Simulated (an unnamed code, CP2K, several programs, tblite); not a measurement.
Energy against volume for wurtzite GaSb, at fixed shape and fractional coordinates, computed by several methods (PBE and r2SCAN, where shown, with plane waves in the unnamed code); the cell shown is that of r2SCAN. With free coordinates or axes held, a curve is too stiff, and on another method's shape its minimum isn't the method's own volume. Space group P6_3mc (No. 186), hexagonal; a = 4.324 Å, c = 7.120 Å in the conventional setting, 28.82 Å³ an atom. Ga is surrounded by 4 Sb at 2.65–2.66 Å; Sb is surrounded by 4 Ga at 2.65–2.66 Å. The cell comes from a prototype generator: it can be a known phase or a hypothetical one. Spin polarisation is off. Energies count from each curve's lowest point; fits are third-order Birch-Murnaghan.

```yaml
crystal:
  lattice:
    - [4.32364, 0.00000, 0.00000]
    - [-2.16182, 3.74438, 0.00000]
    - [0.00000, 0.00000, 7.11996]
  atoms:
    - { symbol: Ga, position: [0.33333, 0.66667, 0.00045] }
    - { symbol: Ga, position: [0.66667, 0.33333, 0.50045] }
    - { symbol: Sb, position: [0.33333, 0.66667, 0.37455] }
    - { symbol: Sb, position: [0.66667, 0.33333, 0.87455] }
```

Problem. r2SCAN, on the shape of its own relaxed cell, gives
```tsv
V (Å³/atom)	E (meV/atom)
27.088	19.35
27.952	4.53
28.817	0.00
29.681	4.13
30.546	15.39
```
What equilibrium volume and bulk modulus follow?

Solution. V₀ = 28.81 Å³ an atom and B₀ = 53 GPa.

GFN2-xTB (tblite), on the shape of the cell shown, as a cluster of 72 atoms at the zone centre:
```tsv
V (Å³/atom)	E (meV/atom)
25.359	351.99
27.088	189.84
28.817	85.54
30.546	25.74
32.275	0.00
```
The lowest point is an end point, so the minimum isn't bracketed.

Problem. PBE/DZVP (CP2K), on the shape of the cell shown, gives

| V (Å³/atom) | E (meV/atom) |
| --- | --- |
| 25.359 | 157.74 |
| 27.088 | 58.95 |
| 28.817 | 11.36 |
| 30.546 | 0.00 |
| 32.275 | 12.29 |

What equilibrium volume and bulk modulus follow?

Solution. V₀ = 30.41 Å³ an atom and B₀ = 40 GPa.

GFN1-xTB (tblite), on the shape of the cell shown, as a cluster of 72 atoms at the zone centre:
```
V (Å³/atom)  E (meV/atom)
     25.359        174.88
     27.088         56.86
     28.817          5.93
     30.546          0.00
     32.275         24.79
```
V₀ = 29.93 Å³ an atom and B₀ = 56 GPa.

light PBE (260 eV, its own mesh), on the shape of the cell shown:
```tsv
V (Å³/atom)	E (meV/atom)
26.512	76.16
27.664	30.18
28.817	15.97
29.970	0.00
31.122	6.61
32.275	9.70
```
The points scatter about a smooth fit, as a low cutoff and a light mesh can make them, so no fit is quoted.

Wall-clock times, where recorded: PBE single point in the unnamed code (6 runs, 4 atoms), 2 to 3.1 s each on 2 threads; r2SCAN single point in the unnamed code (5 runs, 4 atoms), 13 to 15 s each on 2 threads. They ran on Arm Neoverse N1. The times give a sense of scale, and aren't a controlled comparison. The hosts were shared, so the times are rough. The unnamed code was a development build.
